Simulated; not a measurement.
ThSb in the WC-type structure

The computed numbers are results of r²SCAN, scalar-relativistic (no spin polarisation) in a plane-wave PAW code at 500 eV, Γ-centred 10×10×8 mesh, 0.05 eV Gaussian smearing; PAW files: the program's generated set soft_2.

```
CELL_PARAMETERS angstrom
4.26896 0.00000 0.00000
-2.13448 3.69703 0.00000
0.00000 0.00000 4.14246
ATOMIC_POSITIONS crystal
Th 0.00000 0.00000 0.00000
Sb 0.66667 0.33333 0.50000
```

This is a trial structure; measured cells of the compound in the Crystallography Open Database are in space group Fm-3m (rock salt).

Problem. Which orbitals carry the states at the Fermi level, and how many states are there?

Solution. Within 0.1 eV of it: Th 6d 75 %, Th 5f 12 % (shares among the projected shells). The density of states at the Fermi level is about 2.5 states/eV per cell, averaged over 0.3 eV.

Density of states (tetrahedra, averaged over 0.5 eV; states/eV per cell of 2 atoms; energy in eV from the Fermi level; projections on Löwdin-orthogonalised atomic orbitals, summed over sites):

```
    E  total  Th 5f  Th 6d  Sb 5p  Th 7s  Sb 5s
-5.10    0.0    0.0    0.0    0.0    0.0    0.0
-4.60    0.1    0.0    0.0    0.1    0.0    0.0
-4.10    0.9    0.0    0.2    0.5    0.1    0.0
-3.60    2.3    0.0    0.7    1.2    0.2    0.0
-3.10    1.0    0.0    0.3    0.6    0.1    0.0
-2.60    1.5    0.1    0.5    0.9    0.0    0.0
-2.10    2.5    0.1    0.8    1.4    0.0    0.0
-1.60    3.0    0.2    0.9    1.8    0.0    0.0
-1.10    0.5    0.1    0.1    0.3    0.0    0.0
-0.60    0.7    0.1    0.5    0.1    0.0    0.0
-0.10    2.0    0.2    1.5    0.1    0.1    0.0
 0.40    1.3    0.2    0.9    0.1    0.1    0.0
 0.90    1.5    0.8    0.5    0.1    0.0    0.0
 1.40    6.6    5.0    1.2    0.1    0.1    0.0
 1.90    9.7    8.6    0.8    0.1    0.0    0.0
 2.40   10.2    9.1    0.9    0.1    0.0    0.0
 2.90    2.2    1.1    1.0    0.1    0.0    0.0
 3.40    1.3    0.4    0.7    0.1    0.0    0.0
 3.90    3.2    0.6    1.7    0.3    0.2    0.3
 4.40    3.3    0.4    1.8    0.4    0.2    0.3
 4.90    2.4    0.2    1.3    0.5    0.2    0.1
```

The calculation's cell holds 27 valence electrons, an odd number. Without magnetic order each band takes two, so one stays part-filled and the crystal must be a metal. (Only strong correlation, outside this picture, could make a Mott insulator of it.) A formal count (Th⁴⁺, Sb³⁻) leaves 1 electron a formula unit beyond the anions' closed shells. It goes into the bands above the anion p states, which fits the metal found.

For elements this heavy, spin–orbit coupling would shift levels and gaps; it isn't included here. Spin polarisation wasn't tried.

A run of the r2SCAN single point behind this (2 atoms in its input) needed 43 s (wall time) on 2 threads of Arm Neoverse V2, with a peak memory of 0.6 GiB. The command was `dft run input.yaml --threads 2 --pin off --max-ram 3072MiB --backend cpu --events-out ev --progress --plain --runs-dir out`. The host was shared with other jobs. The program was a development build.
